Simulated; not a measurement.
## SnS₂ and its competing phases

Computed with DFT PBE, scalar-relativistic, plane waves, PAW. Settings: cutoff 420 eV, Γ-centred meshes spaced at most about 0.3 Å⁻¹ (2π included), Gaussian smearing. No spin polarisation.

The zero of energy is the elements' standard structures at the same level; no fitted shifts are applied. The references include grey tin.

All energies are static (0 K, no zero-point motion). No dispersion correction is applied, so the spacing and binding between layers, chains or molecules are poorly described (R-3m, P-3m1), and this can change margins and order among such cells. The reference form of S is held partly by dispersion forces, which this level lacks.

The competitors are the elements and 3 reference phases of this chemical system (from databases or known types: Sn2S3, SnS, SnS2), relaxed at the same level; other known phases may be missing.

The candidate was reached from: ordered vacancies on the cation sites of rock salt.

```
Sn S
1.0
     1.85143    1.06892    7.03170
    -1.85143    1.06892    7.03170
     0.00000   -2.13785    7.03170
Sn S
1 2
Direct
  0.00000 0.00000 0.00000
  0.26329 0.26329 0.26329
  0.73671 0.73671 0.73671
```

Question: Where does it stand against these competitors?

Answer: Too close to call. Its formation energy is -0.384 eV/atom. The lowest competing phase at this composition is this:

| phase | space group | source | share of atoms | ΔE_f (eV/atom) |
| --- | --- | --- | --- | --- |
| SnS2 | P-3m1 (No. 164) | Materials Project | 1.0000 | -0.384 |

The candidate lies level with this phase within the noise. The candidate matches no cell in the subsets of the Crystallography Open Database and the Materials Project at hand. It has the cadmium chloride type.
